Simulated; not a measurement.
Method: DFT PBE, scalar-relativistic, plane waves, PAW. All cells share a 420 eV cutoff and Γ-centred k meshes spaced at most about 0.3 Å⁻¹ (about 0.25 or finer for metals, 2π included). Collinear spin in cells that started with moments and kept them past the coarse steps, no spin elsewhere.

All energies are static (0 K, no zero-point motion). All come from trial cells, and lower structures may exist.

Problem. Which of these relaxed structures of GaO5 is the lowest in energy?
A.

Space group P-43m (No. 215). a = 4.103 Å, b = 4.103 Å, c = 4.103 Å, α = 90.00°, β = 90.00°, γ = 90.00°
| atom | site | symmetry | x | y | z |
| --- | --- | --- | --- | --- | --- |
| Ga | 1b | -43m | 0.5000 | 0.5000 | 0.5000 |
| O | 1a | -43m | 0.0000 | 0.0000 | 0.0000 |
| O | 4e | .3m | 0.2359 | 0.2359 | 0.2359 |

B.

Space group I4/m (No. 87). a = 6.087 Å, b = 6.087 Å, c = 3.962 Å, α = 90.00°, β = 90.00°, γ = 90.00°
| atom | site | symmetry | x | y | z |
| --- | --- | --- | --- | --- | --- |
| Ga | 2a | 4/m.. | 0.0000 | 0.0000 | 0.0000 |
| O | 8h | m.. | 0.8433 | 0.2820 | 0.0000 |
| O | 2b | 4/m.. | 0.0000 | 0.0000 | 0.5000 |

Solution. B. It has space group I4/m (No. 87); the next, A, with space group P-43m (No. 215), lies 66 meV/atom higher. Largest moments: B 1.3 μB, A 0.2 μB. Counting O atoms around Ga (those within 1.25 times the shortest such distance or 1.15 times the sum of covalent radii, 1.27 where that leaves under three), the lowest has Ga 6 and the next has Ga 4. Even the lowest lies +0.74 eV/atom against the elements.

No dispersion correction is applied, so the spacing and binding between layers, chains or molecules are poorly described (I4/m), and this can change margins and order among such cells. Another magnetic order may lie lower. Cells relaxed within their symmetry can be saddle points. Some structure types and database cells were kept out of the candidates from the start, so a known form may be missing.

Timing: of two of the runs behind this (PBE cell relaxation; inputs of 6 atoms), the shorter took 3.6 min of wall time and the longer 6.2 min, on one thread of Intel Xeon at 2.5 GHz (Skylake/Cascade Lake). Launch command: `dft run input.yaml --threads 1 --pin off --max-ram 2560MiB --backend cpu --events-out ev --progress --plain --runs-dir out`. The hosts were shared, and the program was a development build.
